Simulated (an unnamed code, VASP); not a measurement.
# One calculation of Ru, two programs

The input INCAR:

```
  PREC = Accurate
  ENCUT = 600
  EDIFF = 1E-6
  ISMEAR = -1
  SIGMA = 0.03
  LREAL = F
  LASPH = T
  NELM = 100
  ALGO = Fast
  ISIF = 3
  LWAVE = F
  LCHARG = F
  GGA = PE
  IBRION = 2
  NSW = 100
  EDIFFG = -0.005
```

KPOINTS

```
Automatic mesh
0
Gamma
  10 10 10
```

Contents of POSCAR:

```
Ru
1.0
    0.0000000000      2.9564995863      2.9564995863
    2.9564995863      0.0000000000      2.9564995863
    2.9564995863      2.9564995863      0.0000000000
Ru
2
Direct
    0.0000000000      0.0000000000      0.0000000000
    0.2500000000      0.2500000000      0.2500000000
```

Input for the unnamed code:

```yaml
crystal:
  lattice:
    - [0.0, 2.9564995863, 2.9564995863]
    - [2.9564995863, 0.0, 2.9564995863]
    - [2.9564995863, 2.9564995863, 0.0]
  atoms:
    - { symbol: Ru, position: [0.0, 0.0, 0.0] }
    - { symbol: Ru, position: [0.25, 0.25, 0.25] }
kpoints:
  mp_grid: { grid: [10, 10, 10] }
scf:
  occupations: { method: fermi_dirac, width: 0.03 }
hamiltonian:
  xc: pbe
  pseudopotentials: { kind: paw }
output:
  forces: true
  stress: true
relax:
  f_tol: 0.005
  max_steps: 80
  cell: {}
```

Alike in both runs: task relaxation of cell and atoms; functional PBE; k mesh 10 × 10 × 10; occupations fermi-dirac, width 0.03 eV; no spin polarisation.

```csv
,VASP,unnamed code
version,VASP 6.6.1,unnamed code
potentials or method,"VASP PAW PBE potentials, release 64 (Ru_pv)","PAW with the unnamed code's default frozen-core files, scalar-relativistic"
plane-wave cutoff (eV),600,420
valence electrons in the cell,28,32
```

|  | VASP | unnamed code | unnamed code less VASP |
| --- | --- | --- | --- |
| relaxed volume (Å³/atom) | 20.32 | 20.28 | -0.039 |
| relaxed cell length with the largest relative difference (Å) | 3.859 | 3.857 | -0.0025 |
| energy change over the relaxation (meV/atom) | -483 | -486 | -3.7 |

The two sets of potentials don't hold the same shells in valence.

Caveats: the volume moved by over 15 %.

Run times:

|  | unnamed code | VASP |
| --- | --- | --- |
| wall time | 6.9 s | not given |
| run on | 1 thread | 1 core |
| processor | not recorded | Intel Xeon Platinum 8559C (Emerald Rapids) |
| launch command | `dft run input.yaml --threads 1 --pin off --max-ram 2048MiB --backend cpu --events-out ev --progress --plain --runs-dir out` | `mpirun -np 1 vasp_std > vasp.out` |

Each time is that of a single run on a host shared with other jobs, which can slow it. The unnamed code's time covers its whole relaxation, of 6 steps. The unnamed code was a development build.
